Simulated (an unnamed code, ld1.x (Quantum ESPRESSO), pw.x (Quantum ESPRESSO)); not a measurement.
**From atom to crystal: TM potential for niobium (Nb)**

ld1.x (Quantum ESPRESSO) 7.5 input, shortened:

```
&input
   title='Nb', zed=41., rel=1, dft='PBE', iswitch=3,
   config='[Kr] 4d4 5s1 5p0'
 /
 &inputp
   pseudotype=2, tm=.true., lloc=0,
   nlcc=.true.
 /
3
5P  2  1   0.00   0.00  4.20  4.20  0.0
4D  3  2   4.00   0.00  1.60  1.60  0.0
5S  1  0   1.00   0.00  3.30  3.30  0.0
 &test
   configts(1)='4d4 5s1 5p0'
 /
```

Atomic tests: cutoffs needed: 40 Ry and 50 Ry (the cutoffs (Ry, on a coarse ladder) from which the occupation-weighted sum of valence levels, in a spherical-Bessel basis at the reference potential, stays within 10 and 1 mRy of its value at 400 Ry); ghost test: no extra level below or beside the all-electron valence levels (p, d, s, f tested) (spherical-Bessel basis up to 400 Ry, 20 bohr box); configuration tests: 2 of 7 tests not solved or not reliable.

Crystal test: fcc Nb in pw.x 7.5, no spin, 13³ k-points, Fermi–Dirac smearing 0.01 Ry, cutoffs 60/240 Ry. The reference is all-electron LAPW (unnamed code) with the same functional, mesh and smearing; V0 and B0 come from Birch–Murnaghan fits to the pressures at five volumes. Errors are pseudo minus all-electron; Δ is the rms difference of the E(V) curves that follow from these fits, minima aligned, over ±6 % about the mean V0. Mesh and smearing are coarse, so the numbers serve the comparison and aren't converged zero-temperature values; the lattice is a test structure that the element need not adopt.

| V (Å³/atom) | P all-electron (GPa) | P pseudo (GPa) |
| --- | --- | --- |
| 17.835 | 9.53 | 17.36 |
| 18.305 | 4.63 | 11.72 |
| 18.774 | 0.27 | 6.69 |
| 19.243 | -3.60 | 2.23 |
| 19.713 | -7.05 | -1.72 |

All-electron: a0 = 4.221 Å (V0 = 18.81 Å³/atom), B0 = 163.2 GPa.

Pseudopotential: mean pressure error (GPa): +6.50; a0 (Å): 4.273; a0 error (%): +1.22; B0 error (%): +0.3; Δ (meV/atom): 25.0. The largest radius (4.20 bohr) exceeds half the bond length (2.82 bohr), so the spheres overlap, which is one possible source of error among others. This is a poor potential for the solid. Atomic configuration tests: 2 of 7 tests not solved or not reliable.

**Question.** At the middle volume, how do free energy and pressure move when the wave cutoff is lowered (ecutrho kept at four times it)?

**Answer.**

```
cutoff (Ry)  shift of F (meV/atom)  shift of P (GPa)
         27                 +767.1            -22.59
         36                 +113.0             -4.90
         48                   +5.1             -0.40
```

Input at the middle volume:

```
&control
  calculation='scf', prefix='x', pseudo_dir='./', outdir='./tmp', tstress=.true., disk_io='none'
/
&system
  ibrav=0, nat=1, ntyp=1, ecutwfc=60, ecutrho=240, nbnd=9,
  occupations='smearing', smearing='fd', degauss=0.01
/
&electrons
  conv_thr=1e-09, mixing_beta=0.4, electron_maxstep=70
/
ATOMIC_SPECIES
Nb 1.0 Nb.UPF
CELL_PARAMETERS angstrom
  0.00000000 2.10948094 2.10948094
  2.10948094 0.00000000 2.10948094
  2.10948094 2.10948094 0.00000000
ATOMIC_POSITIONS crystal
Nb 0.0000 0.0000 0.0000
K_POINTS automatic
13 13 13 0 0 0
```

```bash
pw.x < Nb.scf.in > Nb.scf.out
```

Lines of the output:

```
Message from routine setup:
     using ibrav=0 with symmetry is DISCOURAGED, use correct ibrav instead
     lattice parameter (alat)  =       5.6375  a.u.
     unit-cell volume          =     126.6932 (a.u.)^3
     number of electrons       =         5.00
     number of Kohn-Sham states=            9
     kinetic-energy cutoff     =      60.0000  Ry
     charge density cutoff     =     240.0000  Ry
     scf convergence threshold =      1.0E-09
     Exchange-correlation= PBE
     number of k points=    84  Fermi-Dirac smearing, width (Ry)=  0.0100
     iteration #  1     ecut=    60.00 Ry     beta= 0.40
     total energy              =     -17.42142949 Ry
     estimated scf accuracy    <       0.08715617 Ry
     iteration #  2     ecut=    60.00 Ry     beta= 0.40
     total energy              =     -17.41838271 Ry
     estimated scf accuracy    <       0.01394724 Ry
     iteration #  3     ecut=    60.00 Ry     beta= 0.40
     total energy              =     -17.42091003 Ry
     estimated scf accuracy    <       0.00010746 Ry
     iteration #  4     ecut=    60.00 Ry     beta= 0.40
     total energy              =     -17.42092895 Ry
     estimated scf accuracy    <       0.00005144 Ry
     iteration #  5     ecut=    60.00 Ry     beta= 0.40
     total energy              =     -17.42093781 Ry
     estimated scf accuracy    <       0.00000059 Ry
     iteration #  6     ecut=    60.00 Ry     beta= 0.40
     total energy              =     -17.42093779 Ry
     estimated scf accuracy    <       0.00000021 Ry
     iteration #  7     ecut=    60.00 Ry     beta= 0.40
     the Fermi energy is    10.9039 ev
!    total energy              =     -17.42093782 Ry
     estimated scf accuracy    <          6.2E-10 Ry
     smearing contrib. (-TS)   =      -0.00712503 Ry
     The total energy is F=E-TS. E is the sum of the following terms:
     one-electron contribution =       7.94197632 Ry
     hartree contribution      =       0.16538102 Ry
     xc contribution           =     -11.14438389 Ry
     ewald contribution        =     -14.37678625 Ry
     convergence has been achieved in   7 iterations
          total   stress  (Ry/bohr**3)                   (kbar)     P=       66.92
     Message from routine punch:
     Nothing written, as per user request (disk_io='none')
```

The run at the middle volume (84 k-points, 7 iterations) took about 7.9 s on one core of a shared host (Neoverse-V1, 32 threads, 247 GiB, load 9).
